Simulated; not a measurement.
All numbers below come from DFT PBE, scalar-relativistic, plane waves, PAW. Several structures of TiGa3Se2 were relaxed, and the powder pattern of one of them was computed from 10° to 70° in 2θ (λ = 1.5406 Å; lines under 1 % are left out).

Cu Kα1 powder pattern (kinematic, no thermal factors).
```csv
2θ (°),relative intensity
10.68,5
21.45,2
21.80,2
27.02,15
32.42,12
32.98,7
33.21,3
34.45,35
36.67,100
41.21,4
42.88,7
43.00,22
43.71,2
43.89,2
50.74,13
50.87,16
51.03,1
51.52,5
54.40,5
54.87,5
55.23,3
55.46,3
61.08,2
61.52,4
62.78,12
62.99,1
65.87,4
68.65,10
68.75,12
```

Problem. Which structure gives it?
A.

```cif
data_structure
_symmetry_space_group_name_H-M 'P-3m1'
_symmetry_Int_Tables_number 164
_cell_length_a 3.5422
_cell_length_b 3.5422
_cell_length_c 11.4071
_cell_angle_alpha 90.000
_cell_angle_beta 90.000
_cell_angle_gamma 120.000
_cell_volume 123.95
loop_
_atom_site_label
_atom_site_type_symbol
_atom_site_symmetry_multiplicity
_atom_site_Wyckoff_symbol
_atom_site_fract_x
_atom_site_fract_y
_atom_site_fract_z
_atom_site_occupancy
Ti1 Ti 1 b 0.00000 0.00000 0.50000 1
Ga1 Ga 2 d 0.33333 0.66667 0.16336 1
Ga2 Ga 1 a 0.00000 0.00000 0.00000 1
Se1 Se 2 d 0.33333 0.66667 0.63943 1
```

B.

```cif
data_structure
_symmetry_space_group_name_H-M 'Cmmm'
_symmetry_Int_Tables_number 65
_cell_length_a 4.2035
_cell_length_b 16.5542
_cell_length_c 3.5954
_cell_angle_alpha 90.000
_cell_angle_beta 90.000
_cell_angle_gamma 90.000
_cell_volume 250.18
loop_
_atom_site_label
_atom_site_type_symbol
_atom_site_symmetry_multiplicity
_atom_site_Wyckoff_symbol
_atom_site_fract_x
_atom_site_fract_y
_atom_site_fract_z
_atom_site_occupancy
Ti1 Ti 2 a 0.00000 0.00000 0.00000 1
Ga1 Ga 2 c 0.50000 0.00000 0.50000 1
Ga2 Ga 4 i 0.50000 0.18300 0.00000 1
Se1 Se 4 j 0.50000 0.37955 0.50000 1
```

C.

```cif
data_structure
_symmetry_space_group_name_H-M 'P2_1/m'
_symmetry_Int_Tables_number 11
_cell_length_a 6.1948
_cell_length_b 3.6516
_cell_length_c 11.6762
_cell_angle_alpha 90.000
_cell_angle_beta 103.564
_cell_angle_gamma 90.000
_cell_volume 256.76
loop_
_atom_site_label
_atom_site_type_symbol
_atom_site_symmetry_multiplicity
_atom_site_Wyckoff_symbol
_atom_site_fract_x
_atom_site_fract_y
_atom_site_fract_z
_atom_site_occupancy
Ti1 Ti 2 e 0.75629 0.75000 0.50330 1
Ga1 Ga 2 e 0.80947 0.75000 0.13267 1
Ga2 Ga 2 e 0.49848 0.25000 0.13706 1
Ga3 Ga 2 e 0.18088 0.75000 0.05422 1
Se1 Se 2 e 0.97879 0.25000 0.63704 1
Se2 Se 2 e 0.47020 0.75000 0.63129 1
```

Solution. B. Its strongest line, at 2θ = 36.67°, has d = λ/(2 sin θ) = 2.449 Å and is the (1 3 1) reflection of the conventional Cmmm cell with a = 4.203 Å, b = 16.554 Å, c = 3.595 Å. The others have their strongest lines at 33.1° (A); 30.6° (C).

The cells needn't be stable.
